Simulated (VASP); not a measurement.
# BaF₂ in VASP 6.6.1, single-point calculation

INCAR

```
ISPIN = 2
GGA = PE
LASPH = .TRUE.
MAGMOM = -2 -2 2
ISMEAR = -1
NBANDS = 19
LREAL = .FALSE.
NELM = 120
IBRION = -1
SIGMA = 0.02
ISYM = 1
NSW = 0
LWAVE = .FALSE.
PREC = Accurate
EDIFF = 1E-7
LCHARG = .FALSE.
ENCUT = 520
ISIF = 2
```

KPOINTS

```
KPOINTS created by Atomic Simulation Environment
0
Gamma
8 8 8
0 0 0
```

POSCAR

```
Ba F
 1.0000000000000000
     0.0000000000000000    3.0971637718000000    3.0971637718000000
     3.0661921341000000    0.0000000000000000    3.0971637718000000
     3.0661921341000000    3.0971637718000000    0.0000000000000000
 Ba  F
   1   2
Cartesian
  0.0000000000000000  0.0000000000000000  0.0000000000000000
  1.5330960670499998  1.5485818859000002  1.5485818859000005
  4.5992882011499994  4.6457456577000009  4.6457456577000009
```

The recommended PBE PAW datasets give the neutral cell 24 valence electrons.

Command

```
mpirun -np 1 vasp_std
```

How does this run end, and what does it give?

It converged. Results: pressure 3.2 GPa; magnetic moment of the cell 0.00 μB.

OSZICAR

```
N       E                     dE             d eps       ncg     rms          rms(c)
DAV:   1     0.150313583361E+03    0.15031E+03   -0.13123E+04  4484   0.118E+03
DAV:   2    -0.776240735945E+01   -0.15808E+03   -0.15236E+03  5484   0.263E+02
DAV:   3    -0.151805907971E+02   -0.74182E+01   -0.73874E+01  5728   0.583E+01
DAV:   4    -0.152836709549E+02   -0.10308E+00   -0.10295E+00  5484   0.650E+00
DAV:   5    -0.152861248966E+02   -0.24539E-02   -0.24537E-02  5328   0.791E-01    0.219E+01
DAV:   6    -0.168045750339E+02   -0.15185E+01   -0.83821E+00  4760   0.243E+01    0.621E+00
DAV:   7    -0.170578352758E+02   -0.25326E+00   -0.91540E-01  4662   0.681E+00    0.252E+00
DAV:   8    -0.170655651452E+02   -0.77299E-02   -0.57499E-02  4718   0.211E+00    0.128E+00
DAV:   9    -0.170868386823E+02   -0.21274E-01   -0.19056E-02  4690   0.135E+00    0.534E-01
DAV:  10    -0.170911290842E+02   -0.42904E-02   -0.27822E-03  4842   0.405E-01    0.138E-01
DAV:  11    -0.170933219603E+02   -0.21929E-02   -0.11454E-03  4652   0.227E-01    0.656E-02
DAV:  12    -0.170938702338E+02   -0.54827E-03   -0.44681E-04  4887   0.141E-01    0.193E-02
DAV:  13    -0.170938916670E+02   -0.21433E-04   -0.24965E-05  5098   0.362E-02    0.888E-03
DAV:  14    -0.170938989929E+02   -0.73259E-05   -0.55530E-06  5112   0.176E-02    0.418E-03
DAV:  15    -0.170939005480E+02   -0.15551E-05   -0.25966E-06  5047   0.114E-02    0.132E-03
DAV:  16    -0.170939005602E+02   -0.12246E-07   -0.22229E-07  4903   0.373E-03
   1 F= -.17093901E+02 E0= -.17093901E+02  d E =-.174453E-11  mag=     0.0000
```

Standard output (part)

```
POSCAR found type information on POSCAR BaF
 POSCAR found :  2 types and       3 ions
 LDA part: xc-table for (Slater+PW92), standard interpolation
 POSCAR, INCAR and KPOINTS ok, starting setup
 WAVECAR not read
 entering main loop
```

On sound settings PBE gives a gap of 6.81 eV on its mesh and a pressure of 3.2 GPa for the intended cell.

Timing: the VASP run behind this (3 atoms in its input) took 1.7 min (wall time) on one MPI rank of Intel Xeon Platinum 8488C. The host was shared with other jobs.
